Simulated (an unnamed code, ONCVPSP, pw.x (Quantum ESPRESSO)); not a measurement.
**Sr (Z = 38): does the ONCV potential hold in the solid?**

```json
{
 "Element": "Sr (Z = 38)",
 "Generator": "ONCVPSP 4.0.1",
 "Type": "optimised norm-conserving Vanderbilt (ONCV)",
 "Functional": "PBE",
 "Relativity": "scalar-relativistic",
 "Frozen core": "[Ar] 3d10",
 "Valence charge": "10",
 "Reference configuration": "4s2 4p6 5s2",
 "Partial waves": "4s+5s: rc 2.50 bohr, ncon 4, nbas 8, qcut 5 1/bohr, 2 projectors; 4p: rc 2.10 bohr, ncon 4, nbas 8, qcut 5.8 1/bohr, 1 projector; d scattering state at 0.11 Ha: rc 2.10 bohr, ncon 3, nbas 7, qcut 5.4 1/bohr, 2 projectors, debl 1.9 Ha",
 "Local potential": "polynomial inside 1.35 bohr (lpopt 5, dvloc0 0 Ha)",
 "Core correction": "Teter function, fcfact 5.25, rcfact 1.75"
}
```

In the d channel the program set the typed energies aside and used 0.050, 1.950 Ha.

Crystal test: sc Sr in pw.x 7.5, no spin, 9³ k-points, Fermi–Dirac smearing 0.01 Ry, cutoffs 50/200 Ry. The reference is all-electron LAPW (unnamed code) with the same functional, mesh and smearing; V0 and B0 come from Birch–Murnaghan fits to the pressures at five volumes. Errors are pseudo minus all-electron; Δ is the rms difference of the E(V) curves that follow from these fits, minima aligned, over ±6 % about the mean V0. Mesh and smearing are coarse, so the numbers serve the comparison and aren't converged zero-temperature values; the lattice is a test structure that the element need not adopt.

All-electron: a0 = 3.874 Å (V0 = 58.16 Å³/atom), B0 = 6.7 GPa.

Problem. How far does the potential miss the all-electron equation of state?

Solution. mean pressure error (GPa): -0.03; a0 (Å): 3.868; a0 error (%): -0.15; B0 error (%): +1.3; Δ (meV/atom): 0.4.

| V (Å³/atom) | P all-electron (GPa) | P pseudo (GPa) |
| --- | --- | --- |
| 55.460 | 0.34 | 0.31 |
| 56.920 | 0.15 | 0.12 |
| 58.379 | -0.03 | -0.05 |
| 59.838 | -0.18 | -0.22 |
| 61.298 | -0.33 | -0.36 |

Problem. At the middle volume, how do free energy and pressure move when the wave cutoff is lowered (ecutrho kept at four times it)?

Solution.

```json
{"cutoff (Ry)": "22", "shift of F (meV/atom)": "+11.4", "shift of P (GPa)": "-0.06"}
{"cutoff (Ry)": "30", "shift of F (meV/atom)": "+1.8", "shift of P (GPa)": "-0.03"}
{"cutoff (Ry)": "40", "shift of F (meV/atom)": "+0.3", "shift of P (GPa)": "-0.01"}
```

The 8 pw.x runs together took about 40 s on one core of a shared server CPU.
